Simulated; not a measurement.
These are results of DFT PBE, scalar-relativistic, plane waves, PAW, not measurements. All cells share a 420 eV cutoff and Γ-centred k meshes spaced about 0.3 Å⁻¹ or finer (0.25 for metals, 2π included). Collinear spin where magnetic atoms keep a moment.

These relaxed cells of NiGe₆Pd both derive from the fcc lattice, more or less distorted, and differ in how Ni, Ge and Pd are arranged on its sites.

Cell 1. (no moments)

Space group Fm-3m (No. 225). a = 8.195 Å, b = 8.195 Å, c = 8.195 Å, α = 90.00°, β = 90.00°, γ = 90.00°
| atom | site | symmetry | x | y | z |
| --- | --- | --- | --- | --- | --- |
| Ni | 4a | m-3m | 0.0000 | 0.0000 | 0.0000 |
| Ge | 24d | m.mm | 0.7500 | 0.0000 | 0.7500 |
| Pd | 4b | m-3m | 0.5000 | 0.0000 | 0.0000 |

Cell 2. (no moments)

Space group P4/mmm (No. 123). a = 4.213 Å, b = 4.213 Å, c = 7.661 Å, α = 90.00°, β = 90.00°, γ = 90.00°
```
atom  site  symmetry       x       y       z
  Ni    1a     4/mmm  0.0000  0.0000  0.0000
  Ge    4i      2mm. 0.0000  0.5000  0.7591
  Ge    1b     4/mmm  0.0000  0.0000  0.5000
  Ge    1c     4/mmm  0.5000  0.5000  0.0000
  Pd    1d     4/mmm  0.5000  0.5000  0.5000
```

Task: Which ordering is lower in energy, and by how much?

Result: Cell 2 (P4/mmm) is lower; cell 1 (Fm-3m) lies 29 meV/atom higher. Cell 2, 17.0 Å³/atom, no gap on its mesh: Ni has 8 Ge at 2.80 Å and 4 Ge at 2.98 Å; around Ge on a site of symmetry 2mm lie 2 Ni at 2.80 Å, 8 Ge at 2.80–2.98 Å and 2 Pd at 2.89 Å; Ge on a site of symmetry 4/mmm has 8 Ge at 2.89 Å and 4 Pd at 2.98 Å; Pd is surrounded by 12 Ge at 2.89–2.98 Å; 1 more site not described. Cell 1, 17.2 Å³/atom, no gap on its mesh: around Ni lie 12 Ge at 2.90 Å; Ge is surrounded by 2 Ni at 2.90 Å, 2 Pd at 2.90 Å and 8 Ge at 2.90 Å; Pd has 12 Ge at 2.90 Å. Another cell of the search lies lower still, by 231 meV/atom.

The k mesh leaves some 4 meV/atom of noise in the energy of each metallic cell. Trial moments fell under 0.15 μB along the way in Fm-3m and P4/mmm; another start might hold them. Cells relaxed within their symmetry can be saddle points. Other orderings may lie lower.

Run times: 5 of the runs behind this (PBE cell relaxation; inputs of 8 atoms) took 65 s to 2.8 min of wall time each (median 1.9 min), on one thread of Intel Xeon at 2.7 GHz. Launch command: `dft run input.yaml --threads 1 --pin off --max-ram 2560MiB --backend cpu --events-out ev --progress --plain --runs-dir out`. The hosts were shared with other jobs. The program was a development build.
